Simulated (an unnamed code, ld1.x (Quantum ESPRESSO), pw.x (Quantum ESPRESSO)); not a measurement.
# From atom to crystal: TM potential for lithium

- Element: lithium (Li)
- Generator: ld1.x (Quantum ESPRESSO) 7.5
- Type: norm-conserving Troullier–Martins (Kleinman–Bylander form)
- Functional: PBE
- Relativity: scalar-relativistic
- Frozen core: [He]
- Valence charge: 1
- Reference configuration: 2s1 2p0
- Partial waves: 2p (bound, empty): rc 4.20 bohr; 3d channel at 0.35 Ry: rc 4.10 bohr; 2s (bound): rc 2.00 bohr
- Local potential: the s channel
- Core correction: a·sin(br)/r model core, default radius (core density twice the valence density)

Atomic tests: cutoffs needed: 6 Ry and 6 Ry (the cutoffs (Ry, on a coarse ladder) from which the occupation-weighted sum of valence levels, in a spherical-Bessel basis at the reference potential, stays within 10 and 1 mRy of its value at 400 Ry); ghost test: no extra level below or beside the all-electron valence levels (p, d, s, f tested) (spherical-Bessel basis up to 400 Ry, 20 bohr box); largest excitation error: -6.1 meV (all-electron minus pseudo) for 2s0 2p1, out of 2 test configurations.

Crystal test: fcc Li in pw.x 7.5, no spin, 13³ k-points, Fermi–Dirac smearing 0.01 Ry, cutoffs 50/200 Ry. The reference is all-electron LAPW (unnamed code) with the same functional, mesh and smearing; V0 and B0 come from Birch–Murnaghan fits to the pressures at five volumes. Errors are pseudo minus all-electron; Δ is the rms difference of the E(V) curves that follow from these fits, minima aligned, over ±6 % about the mean V0. Mesh and smearing are coarse, so the numbers serve the comparison and aren't converged zero-temperature values; the lattice is a test structure that the element need not adopt.

```
V (Å³/atom)  P all-electron (GPa)  P pseudo (GPa)
     19.331                  0.71           -0.35
     19.839                  0.31           -0.64
     20.348                 -0.05           -0.91
     20.857                 -0.37           -1.15
     21.365                 -0.66           -1.36
```

All-electron: a0 = 4.329 Å (V0 = 20.28 Å³/atom), B0 = 13.7 GPa.

Pseudopotential: mean pressure error (GPa): -0.87. The pressure does not cross zero within the volumes sampled, so no fit is given. The largest radius (4.20 bohr) exceeds half the bond length (2.90 bohr), so the spheres overlap, which is one possible source of error among others. This is a poor potential for the solid.

Question: At the middle volume, how do free energy and pressure move when the wave cutoff is lowered (ecutrho kept at four times it)?

Answer:

| cutoff (Ry) | shift of F (meV/atom) | shift of P (GPa) |
| --- | --- | --- |
| 22 | +1.4 | +0.00 |
| 30 | +0.7 | -0.00 |
| 40 | +0.2 | -0.00 |

The run at the middle volume (84 k-points, 4 iterations) took about 4.1 s on one core of a shared host (Intel(R) Xeon(R) Platinum 8488C, 192 threads, 744 GiB, load 68).
